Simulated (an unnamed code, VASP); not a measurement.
One calculation of Bi2Se3, two programs

The input INCAR:

```
SYSTEM = Bi2Se3
ALGO = Fast
DIPOL = 0.5 0.5 0.500
EDIFF = 1E-6
ENCUT = 520
GGA = PE
IDIPOL = 3
ISIF = 2
ISMEAR = 0
IVDW = 12
LASPH = .TRUE.
LCHARG = .FALSE.
LDIPOL = .TRUE.
LREAL = .FALSE.
LWAVE = .FALSE.
NBANDS = 32
NELM = 100
PREC = Accurate
SIGMA = 0.1
```

The input KPOINTS:

```
k-points
0
G
  6 6 1
  0 0 0
```

POSCAR

```
Bi2Se3
1.0
    4.1436098985      0.0000000000      0.0000000000
   -2.0718049493      3.5884714355      0.0000000000
    0.0000000000      0.0000000000     39.9783334071
Se Bi
3 2
Direct
    0.0000000000      0.0000000000      0.4125880682
    0.6666666667      0.3333333333      0.5000000000
    0.3333333333      0.6666666667      0.5874119318
    0.3333333333      0.6666666667      0.4519177611
    0.0000000000      0.0000000000      0.5480822389
```

Input for the unnamed code:

```yaml
crystal:
  lattice:
    - [4.1436098985, 0.0, 0.0]
    - [-2.0718049493, 3.5884714355, 0.0]
    - [0.0, 0.0, 39.9783334071]
  atoms:
    - { symbol: Se, position: [0.0, 0.0, 0.4125880682] }
    - { symbol: Bi, position: [0.3333333333, 0.6666666667, 0.4519177611] }
    - { symbol: Se, position: [0.6666666667, 0.3333333333, 0.5] }
    - { symbol: Bi, position: [0.0, 0.0, 0.5480822389] }
    - { symbol: Se, position: [0.3333333333, 0.6666666667, 0.5874119318] }
  periodic: [true, true, false]
basis:
  ecutwfc: 420
kpoints:
  mp_grid: { grid: [6, 6, 1] }
hamiltonian:
  xc: pbe
  dispersion: d3bj
scf:
  occupations: { method: gaussian, width: 0.1 }
output:
  forces: true
  stress: true
  eigenvalues: true
```

Alike in both runs: task single point; functional PBE; dispersion D3(BJ); k mesh 6 × 6 × 1; occupations gaussian, width 0.1 eV; no spin polarisation.

|  | VASP | unnamed code |
| --- | --- | --- |
| version | VASP 6.6.1 | unnamed code |
| potentials or method | VASP PAW PBE potentials, release 64 (Se, Bi_d) | scalar-relativistic, plane waves, PAW |
| plane-wave cutoff (eV) | 520 | 420 |
| valence electrons in the cell | 48 | 78 |

|  | VASP | unnamed code | unnamed code less VASP |
| --- | --- | --- | --- |
| gap on the k mesh at the Fermi level (eV) | 0.96 | 0.96 | +0.004 |
| least direct gap on the mesh (eV) | 1.27 | 1.27 | -0.002 |
| rms of the force components (eV/Å) | 0.007 | 0.007 | -0.0005 |

The two sets of potentials don't hold the same shells in valence.

Caveats: spin-orbit coupling is left out, which as a rule narrows the gap of such compounds by several tenths of an eV. PBE gaps usually lie below the measured ones, often by a third to a half.
